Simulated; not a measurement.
This Be₃ZnTe₄ structure is the end of a relaxation. The cell was found from a structure generator's guess, not taken from experiment.

All numbers below come from DFT PBE, scalar-relativistic, plane waves, PAW. Cutoff 420 eV, Γ-centred mesh, Gaussian smearing, no spin polarisation.

```
Be Zn Te
1.0
     4.08498    0.00000    0.00000
     0.00000    4.08498    0.00000
     0.00000    0.00000   11.65674
Be Zn Te
3 1 4
Direct
  0.00000 0.00000 0.73958
  0.00000 0.00000 0.26042
  0.50000 0.50000 0.50000
  0.50000 0.50000 0.00000
  0.50000 0.00000 0.14228
  0.00000 0.50000 0.38038
  0.50000 0.00000 0.61962
  0.00000 0.50000 0.85772
```

Formation energies are uncorrected and refer to the elements' standard structures at the same level.

Question: What space group does it have?

Answer: P-4m2 (No. 115), with Be and Zn ordered on zinc blende sites. Conventional cell: a = 4.085 Å, c = 11.657 Å. Around Be on a site of symmetry 2mm lie 4 Te at 2.46–2.48 Å; around Be on a site of symmetry -4m2 lie 4 Te at 2.47 Å; Zn is surrounded by 4 Te at 2.63 Å; Te on its first site has 2 Be at 2.46 Å and 2 Zn at 2.63 Å; 1 more site not described.

Question: What is its formation energy per atom?

Answer: −0.370 eV/atom. It lies below the elements, which doesn't yet make it stable against other compounds or structures.

Question: Is it a metal?

Answer: No, the gap on the 8×8×4 mesh is 1.96 eV.

The last run used an 8×8×4 mesh (in the run's order of axes) for its 8-atom cell and Gaussian smearing of 0.02 eV. These runs have no spin–orbit coupling, which can matter for Te. Kohn–Sham gaps at this level usually fall short of measured ones. The missing spin–orbit coupling can work the other way here. The reference form of Te is held partly by dispersion forces, which this level lacks. Symmetry constrained the relaxation, so the result can be a saddle point.

Wall time of the runs with 8 atoms in the input, where recorded: PBE single point, 9.2 s; PBE cell relaxation (2 runs), 54 s to 4.2 min each. They ran on one thread of Arm Neoverse V1. Launch command: `dft run input.yaml --threads 1 --pin off --max-ram 2560MiB --backend cpu --events-out ev --progress --plain --runs-dir out`. The times give a sense of scale, and aren't a controlled comparison. The hosts were shared, and the program was a development build.
